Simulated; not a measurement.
All numbers below come from DFT PBE, scalar-relativistic, plane waves, PAW. Cutoff 420 eV, Γ-centred meshes of about 0.25 Å⁻¹ or finer for metals and 0.3 Å⁻¹ for insulators (2π included), Gaussian smearing. Collinear spin where magnetic atoms keep a moment.

These are static total energies at zero pressure.

Two forms of RhBr₂F were relaxed alike.

1. (no moments)

```yaml
crystal:
  lattice:
    - [1.85307, 1.06987, 6.10448]
    - [-1.85307, 1.06987, 6.10448]
    - [0.00000, -2.13975, 6.10448]
  atoms:
    - { symbol: Rh, position: [0.00000, 0.00000, 0.00000] }
    - { symbol: Br, position: [0.73976, 0.73976, 0.73976] }
    - { symbol: Br, position: [0.26024, 0.26024, 0.26024] }
    - { symbol: F, position: [0.50000, 0.50000, 0.50000] }
```

2. (ferromagnetic moments up to 1.0 μB)

```yaml
crystal:
  lattice:
    - [4.16177, -3.87395, 0.00000]
    - [4.16177, 3.87395, 0.00000]
    - [-0.94298, 0.00000, 3.88462]
  atoms:
    - { symbol: Rh, position: [0.50000, 0.50000, 0.00000] }
    - { symbol: Br, position: [0.20791, 0.20791, 0.85544] }
    - { symbol: Br, position: [0.79209, 0.79209, 0.14456] }
    - { symbol: F, position: [0.50000, 0.50000, 0.50000] }
```

Question: Which would you expect to be lower, and how large is the difference?

Answer: Cell 1 is lower, by 180 meV/atom. Cell 1 has space group R-3m (No. 166), 18.2 Å³/atom and a gap of 0.97 eV on its mesh; cell 2 has space group C2/m (No. 12), 31.3 Å³/atom and no gap. Counting Br or F atoms around Rh (for each partner element, those within 1.25 times its shortest distance or 1.15 times the sum of covalent radii, where it is the nearest in units of that sum or under 1.3), cell 1 has Rh 6 and cell 2 has Rh 4. Their magnetic states differ too. Both come from trial cells of a structure search, whose lowest cell (P-1, 26.1 Å³/atom) lies 222 meV/atom below the lower of the two.

No dispersion correction is applied, so the spacing and binding between layers, chains or molecules are poorly described (C2/m), and this can change margins and order among such cells. Kohn–Sham gaps at this level usually fall short of measured ones. Another magnetic order may lie lower. Trial moments fell under 0.15 μB along the way in R-3m; another start might hold them. Cells relaxed within their symmetry can be saddle points. Some candidate types were left out of the draw beforehand, so a known form may be missing.

Timing: 4 of the runs behind this (PBE cell relaxation; inputs of 4 to 8 atoms) took 27 s to 2.8 min of wall time each, on 1 to 4 threads of Arm Neoverse V1. Launch command of the longest: `dft run input.yaml --threads 4 --pin off --max-ram 10240MiB --backend cpu --events-out ev --progress --plain --runs-dir out`. The hosts were shared with other jobs. The program was a development build.
